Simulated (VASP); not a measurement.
## From an unnamed-code input to VASP: BAs (distorted rocksalt)

Unnamed-code input

```yaml
crystal:
  lattice:
    - [-0.0494, 2.311, 2.256]
    - [2.2654, 0.0098, 2.1968]
    - [2.2911, 2.2776, -0.016]
  atoms:
    - { symbol: B, position: [0.9918, 0.9959, 0.0037] }
    - { symbol: As, position: [0.4836, 0.4972, 0.5001] }
kpoints:
  mp_grid: { grid: [8, 8, 8] }
hamiltonian:
  xc: lda
scf:
  occupations: { method: fermi_dirac, width: 0.02 }
  n_extra_bands: 4
output:
  forces: true
  stress: true
  eigenvalues: true
```

**Question.** Write VASP inputs for this cell and level of theory.

**Answer.** 

INCAR

```
LWAVE = .FALSE.
GGA = CA
SIGMA = 0.02
NELM = 120
EDIFF = 1E-7
LELF = .TRUE.
NSW = 0
PREC = Accurate
ISIF = 2
LCHARG = .TRUE.
LREAL = .FALSE.
LASPH = .TRUE.
IBRION = -1
ISMEAR = -1
ENCUT = 520
NBANDS = 11
```

KPOINTS

```
KPOINTS created by Atomic Simulation Environment
0
Gamma
8 8 8
0 0 0
```

POSCAR

```
B  As
 1.0000000000000000
    -0.0494000000000000    2.3109999999999999    2.2559999999999998
     2.2654000000000001    0.0098000000000000    2.1968000000000001
     2.2911000000000001    2.2776000000000001   -0.0160000000000000
 B   As
   1   1
Cartesian
  2.2155940100000002  2.3102367400000001  4.4252347199999997
  2.2482461499999999  2.2614999199999999  2.1752489599999998
```

VASP ran with the recommended LDA PAW datasets (8 valence electrons in the cell). Other inputs would serve too.

```csv
,unnamed code,VASP
gap between bands v and c on the k mesh,-5.29 eV (bands overlap: a metal),-5.27 eV (bands overlap: a metal)
least direct gap on the k mesh,0.07 eV,0.08 eV
pressure,-0.5 GPa,0.1 GPa
largest force,0.05 eV/Å,0.05 eV/Å
```

Each program uses its own PAW datasets. VASP's cell holds 8 valence electrons and the unnamed code's 18. LDA means the Perdew–Zunger form with relativistic exchange in VASP and the Perdew–Wang form in the unnamed code. The unnamed code's stress includes a Pulay correction; VASP's doesn't.

The LDA single point behind this (2 atoms in its input) took 35 s on one MPI rank of Intel Xeon Platinum 8488C. The command was `mpirun -np 1 vasp_std`. The host was shared with other jobs, which can slow a run.
